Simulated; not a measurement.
Band table of Mo2C (1T layer)

```xyz
3
Lattice="2.9725 0.0000 0.0000 -1.4863 2.5743 0.0000 0.0000 0.0000 18.3045" Properties=species:S:1:pos:R:3 pbc="T T T"
C     0.0000    0.0000    9.1523
Mo    0.0000    1.7162   10.3045
Mo    1.4863    0.8581    8.0000
```

The layer was relaxed from a prototype, whose stability wasn't tested.

Computed with an electronic-structure code; functional PBEsol, scalar-relativistic. Settings: a Γ-centred 15×15×1 k mesh, Fermi–Dirac smearing of 0.05 eV, no spin polarisation. Methods: LAPW: all electrons, basis error target 1 meV/atom.

Where bands touch without spin–orbit coupling, it can open a gap.

Path points, in fractions of the reciprocal vectors: Γ (0.000, 0.000, 0.000), M (0.500, 0.000, 0.000), K (0.333, 0.333, 0.000). Levels in eV from the Fermi level; bands 28 to 40, counted from the lowest band of the run. The gap is zero.

```
# k(1/Å) point b28 b29 b30 b31 b32 b33 b34 b35 b36 b37 b38 b39 b40
0.000 Γ -12.81 -7.38 -5.15 -5.15 -2.06 -1.47 -1.47 -0.75 -0.69 0.16 0.16 1.32 1.32
0.174 - -12.75 -7.24 -5.31 -5.12 -2.05 -1.72 -1.35 -0.84 -0.60 0.10 0.15 1.43 1.44
0.349 - -12.59 -6.86 -5.68 -5.04 -2.35 -1.87 -1.26 -1.04 -0.44 0.10 0.37 1.62 1.79
0.523 - -12.39 -6.46 -5.96 -4.97 -2.95 -1.73 -1.57 -0.60 -0.26 0.37 0.76 1.77 2.23
0.697 - -12.21 -6.63 -5.67 -4.96 -3.52 -1.59 -1.38 -0.05 0.02 0.95 1.17 1.86 2.55
0.872 - -12.10 -6.88 -5.43 -5.00 -3.95 -1.11 -0.96 0.43 0.58 1.47 1.60 1.99 2.65
1.046 - -12.05 -7.04 -5.38 -5.05 -4.23 -0.53 -0.48 0.93 1.13 1.56 1.84 2.47 2.56
1.220 M -12.04 -7.09 -5.37 -5.07 -4.32 -0.29 -0.24 1.33 1.34 1.41 1.92 2.48 2.73
1.321 - -12.03 -7.05 -5.36 -5.15 -4.21 -0.33 -0.32 0.96 1.39 1.42 1.99 2.58 3.02
1.422 - -12.00 -6.95 -5.33 -5.30 -3.96 -0.53 -0.46 0.47 1.31 1.45 2.17 2.68 3.68
1.522 - -11.97 -6.81 -5.54 -5.22 -3.62 -0.82 -0.72 0.08 1.22 1.47 2.40 2.75 4.41
1.623 - -11.94 -6.64 -5.74 -5.11 -3.20 -1.13 -1.05 -0.15 1.14 1.45 2.61 2.78 5.12
1.724 - -11.91 -6.48 -5.93 -4.99 -2.74 -1.42 -1.36 -0.30 1.10 1.37 2.75 2.78 5.06
1.824 - -11.89 -6.34 -6.09 -4.91 -2.28 -1.68 -1.60 -0.38 1.09 1.26 2.78 2.80 5.05
1.925 K -11.88 -6.22 -6.22 -4.88 -1.96 -1.79 -1.79 -0.41 1.15 1.15 2.79 2.79 5.07
2.126 - -11.91 -6.38 -6.01 -4.96 -2.22 -2.17 -1.39 -0.33 0.99 1.49 2.75 2.80 4.99
2.328 - -11.98 -6.44 -5.78 -5.15 -2.74 -2.23 -1.34 -0.23 0.73 1.73 2.35 2.45 4.94
2.529 - -12.10 -6.38 -5.52 -5.46 -3.01 -2.20 -1.23 -0.51 0.31 1.55 1.59 1.68 4.26
2.730 - -12.29 -6.17 -6.04 -5.21 -2.83 -2.12 -1.11 -1.00 -0.09 0.52 1.10 1.56 3.14
2.932 - -12.52 -6.69 -5.79 -5.07 -2.35 -2.04 -1.26 -0.96 -0.38 -0.04 0.57 1.55 2.15
3.133 - -12.73 -7.19 -5.36 -5.11 -2.04 -1.80 -1.31 -0.88 -0.58 0.06 0.19 1.43 1.51
3.334 Γ -12.81 -7.38 -5.15 -5.15 -2.06 -1.47 -1.47 -0.75 -0.69 0.16 0.16 1.32 1.32
```

Time and hardware: the run behind this (3 atoms in its input) took 75 s of wall time on one thread of Intel Xeon 6975P-C (Granite Rapids), with a peak memory of 0.58 GiB. Launch command: `dft run input.yaml --threads 1 --pin off --max-ram 3584MiB --backend cpu --events-out ev --progress --plain --runs-dir out`. The host was shared with other jobs. The program was a development build.
